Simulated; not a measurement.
input.yaml

```yaml
crystal:
  lattice:
    - [2.7059477279, 0.0, 0.0]
    - [-1.3529738639, 2.3434194737, 0.0]
    - [0.0, 0.0, 4.2579056513]
  atoms:
    - { symbol: Ru, position: [0.3333333333, 0.6666666667, 0.25] }
    - { symbol: Ru, position: [0.6666666667, 0.3333333333, 0.75] }
hamiltonian:
  xc: r2scan
  pseudopotentials:
    kind: paw
    paw:
      Ru: "pseudopotentials/Ru.paw"
basis:
  ecutwfc: 500
  fft_grid_basis: typed
kpoints:
  mp_grid: { grid: [13, 13, 8], shift: [0, 0, 0] }
magnetization:
  spin_polarized: false
scf:
  occupations: { method: methfessel_paxton, width: 0.6 }
  lower_state_search: "off"
output:
  stress: true
  write_density: true
  write_potential: true
  elf: true
  volumetric_format: npy
```

and its output:

```
band count auto-derived: 21 (N_el = 32.0; filled up to band 16; 20 by the electrons, moments and atoms)
Engine: dft, x86_64-unknown-linux-gnu
Pseudopotentials: kind: paw
Pseudopotential: Ru, paw, valence charge 16, recommended cutoff 500 eV (meta_gga) 
Functional definition: r2SCAN
  parameter k0 = 0.174
  parameter k1 = 0.065
  parameter a1 = 4.9479
  exchange = r2scan_x(k0 = k0, k1 = k1, a1 = a1)
  correlation = r2scan_c
Crystal: 2 atoms, lattice volume = 27.000 Å³
Basis set: ecut = 500 eV, 687 PW (Γ), exchange–correlation on 80×80×128 points (64 copies of the dense FFT grid, shifted against one another)
Bands: 21, of which v1, the nominal top of the filled ones, is band 16 counted from 1 (15 counted from 0)
Symmetry: 24 space group operations
Space group: P63/mmc (ITA 194), of the structure as read, at distance tolerance 3.0e-5 Å
k-points: 105 of 1352
Non-local potential: Ru, projectors of the file, l = 0: 3, l = 1: 2, l = 2: 2, l = 3: 1
PAW form: soft (Blöchl's): semilocal exchange-correlation on the pseudo side does not see the compensation charge
PAW frozen core: Ru, regenerated for the run's functional (the file was generated under x = pbe(κ = 0.804, μ = 0.2195149727645171), c = pbe(β = 0.06672455060314922))
PAW one-centre angular grid: Ru, 590 points (default); XC on 160 Gauss nodes
Initial density: superposition of atomic densities (neutral atoms: chi_scale 0, normalization atom), corrected by the library's trained network
Initial wavefunctions: pseudopotential atomic-orbital guess
Functional: x = r2scan, c = r2scan; τ floored in thin density (d = 2e-4 eV/Å³)
SCF iter   1: F=—  HF=-11781.380250 eV  |F-HF|=—  |Δ(HF+E_count)|=         —  Δρ=1.11e-2  dr2=1.04e-2  dr2_τ=1.44e-2  ethr=1.77e-3  ⟨swp⟩=4.8  Hψ=8957  notcnv=0
SCF iter   2: F=—  HF=-11781.401397 eV  |F-HF|=—  |Δ(HF+E_count)|=   2.11e-2  S|Δr|=    0.00e0  Δρ=6.06e-3  dr2=2.47e-3  dr2_τ=1.97e-4  ethr=3.26e-5  ⟨swp⟩=2.0  Hψ=4651  notcnv=0
SCF iter   3: F=—  HF=-11781.404507 eV  |F-HF|=—  |Δ(HF+E_count)|=   3.11e-3  S|Δr|=    0.00e0  Δρ=1.22e-3  dr2=2.17e-4  dr2_τ=3.90e-5  ethr=7.70e-6  ⟨swp⟩=2.0  Hψ=3078  notcnv=0
SCF iter   4: F=—  HF=-11781.404656 eV  |F-HF|=—  |Δ(HF+E_count)|=   1.49e-4  S|Δr|=    0.00e0  Δρ=2.66e-4  dr2=8.85e-6  dr2_τ=1.62e-6  ethr=6.78e-7  ⟨swp⟩=2.2  Hψ=3814  notcnv=0
SCF iter   5: F=—  HF=-11781.404688 eV  |F-HF|=—  |Δ(HF+E_count)|=   3.19e-5  S|Δr|=    0.00e0  Δρ=6.71e-5  dr2=3.38e-7  dr2_τ=1.72e-7  ethr=2.77e-8  ⟨swp⟩=2.0  Hψ=3893  notcnv=0
SCF iter   6: F=-11781.404689 eV  HF=-11781.404689 eV  |F-HF|=1.60e-8  |Δ(HF+E_count)|=   1.02e-6  S|Δr|=    0.00e0  Δρ=1.16e-5  dr2=1.21e-8  dr2_τ=2.23e-9  ethr=3.13e-10  ⟨swp⟩=10.5  Hψ=16517  notcnv=0
SCF 1 converged in 6 iterations: F = -11781.404689 eV  dr2 = 1.21e-8
SCF converged after 6 iterations
Stability not checked: this state was not tested for a lower state beside it, because cold or Methfessel-Paxton smearing, or corrected tetrahedra, fill the levels in a way that the test cannot read (fill_not_monotonic; see scf.lower_state_search)
Free energy (F): -11781.404689 eV
Harris-Foulkes:  -11781.404689 eV  (|F-HF|=1.60e-8)
Internal energy: -11781.423695 eV  (E = F + TS)
E sigma→0 (E₀):  -11781.409440 eV
Entropy (-TS):   0.019006 eV (9.503 meV/atom)
Fermi energy:    23.578712 eV
--- Per-component energies (eV) ---
  E_band       = -133.563918
  E_kinetic    = 1028.577487
  E_local      = -2501.781694  (includes V_loc(G=0)·N_el)
  E_nonlocal   = 685.557258
  E_hartree    = 803.619364
  E_xc         = -368.653337
  E_vxc        = -534.097924  (∫ρ·V_xc dr)
  E_paw        = -6957.702430  (= ΣΔE_a)
  E_vpaw       = -456.643821  (= ΣTr[D̂ρ^β])
  E_aug_tail   = 0.000198  (compensation charges beyond the density's cutoff)
  E_vtau       = 37.584116  (kinetic-family band-sum trace: ∫τ·v_τ [+ j·A + Jᵃ·Aᵃ] dr)
  E_ewald      = -4470.418630
  E_core_change = -0.621911  (= ΣΔE_core)
  E_smearing   = 0.019006  (= −TS)
  E_closure    = -0.000000  (closes the sum)
  Σ components = -11781.404689   (vs F -11781.404689, Δ=0.00e0)
--- Stress (GPa, compression-positive) ---
       -0.468252       0.000000      -0.000000
        0.000000      -0.468252      -0.000000
       -0.000000      -0.000000      -0.145756
  P = ⅓ Tr σ = -0.3608 GPa (-3.608 kbar)
--- Band table (eV; the first three rows and the last of 105) ---
  k-point 0: bands = ["-51.7997", "-51.5658", "-21.5526", "-20.5335", "-20.5335", "-20.3428", "-20.3428", "-20.2877", "15.1964", "17.0271", "20.8259", "20.8259", "21.0707", "21.5464", "21.5464", "22.0325", "22.0325", "24.7919", "24.7919", "24.9820", "34.5385"]
  k-point 1: bands = ["-51.7910", "-51.5748", "-21.5066", "-20.5263", "-20.5263", "-20.3501", "-20.3501", "-20.3383", "15.3819", "17.0910", "20.7118", "20.7118", "20.9770", "21.4353", "21.4353", "22.2935", "22.2935", "24.3791", "24.8035", "24.8035", "35.3267"]
  k-point 2: bands = ["-51.7660", "-51.6006", "-21.3749", "-20.5058", "-20.5058", "-20.4813", "-20.3710", "-20.3710", "15.9031", "17.2506", "20.5576", "20.5576", "20.7463", "21.1668", "21.1668", "22.8650", "22.8650", "23.0375", "24.7653", "24.7653", "37.1986"]
  k-point 104: bands = ["-51.5540", "-51.5540", "-21.2958", "-21.2958", "-20.9717", "-20.9717", "-20.5037", "-20.5037", "18.4778", "18.4778", "19.3431", "19.3431", "20.6725", "20.6725", "22.3090", "22.3090", "24.8927", "24.8927", "31.7802", "31.7802", "35.2523"]
```

Command:

```sh
dft run input.yaml --threads 2 --pin off --max-ram 5120MiB --backend cpu --events-out ev --progress --plain --runs-dir out
```

On 2 threads of Intel(R) Xeon(R) 6975P-C (Granite Rapids) (shared host) this took about 2 s of wall time and 3.6 s of CPU time, with 0.43 GiB at the peak.
